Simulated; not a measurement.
Computed with an electronic-structure code, DFT PBE, scalar-relativistic, plane waves, PAW. Settings: cutoff 420 eV, Γ-centred meshes spaced at most about 0.3 Å⁻¹, and about 0.25 Å⁻¹ or finer for metals (2π included), Gaussian smearing. No spin polarisation.

All energies are static (0 K, no zero-point motion).

Problem. Order these relaxed structures of GaIr4 by energy, lowest first, with the energy over the lowest of them.
A.

Space group P-3m1 (No. 164). a = 2.777 Å, b = 2.777 Å, c = 10.874 Å, α = 90.00°, β = 90.00°, γ = 120.00°
```
atom  site  symmetry       x       y       z
  Ga    1a      -3m. 0.0000  0.0000  0.0000
  Ir    2d       3m. 0.3333  0.6667  0.8076
  Ir    2d       3m. 0.3333  0.6667  0.3979
```

B.

Space group Im-3m (No. 229). a = 5.577 Å, b = 5.577 Å, c = 5.577 Å, α = 90.00°, β = 90.00°, γ = 90.00°
| atom | site | symmetry | x | y | z |
| --- | --- | --- | --- | --- | --- |
| Ga | 2a | m-3m | 0.0000 | 0.0000 | 0.0000 |
| Ir | 8c | .-3m | 0.2500 | 0.7500 | 0.2500 |

C.

Space group P6/mmm (No. 191). a = 5.178 Å, b = 5.178 Å, c = 4.861 Å, α = 90.00°, β = 90.00°, γ = 120.00°
| atom | site | symmetry | x | y | z |
| --- | --- | --- | --- | --- | --- |
| Ga | 1b | 6/mmm | 0.0000 | 0.0000 | 0.5000 |
| Ir | 3f | mmm | 0.5000 | 0.0000 | 0.0000 |
| Ir | 1a | 6/mmm | 0.0000 | 0.0000 | 0.0000 |

Solution. A (0 meV/atom), C (855 meV/atom), B (969 meV/atom). Counting all near atoms (those within 1.25 times the shortest distance at each site; a plus sign parts nearer from farther groups; a slash parts the counts of unlike sites): A has Ga 12, Ir 12; C has Ga 2, Ir 6/8; B has Ga 8, Ir 2+6. All come from invented guesses.

Spin–orbit coupling, which can matter for Ir, is left out. Cells relaxed within their symmetry can be saddle points. Some structure types and database cells were kept out of the candidates from the start, so a known form may be missing.
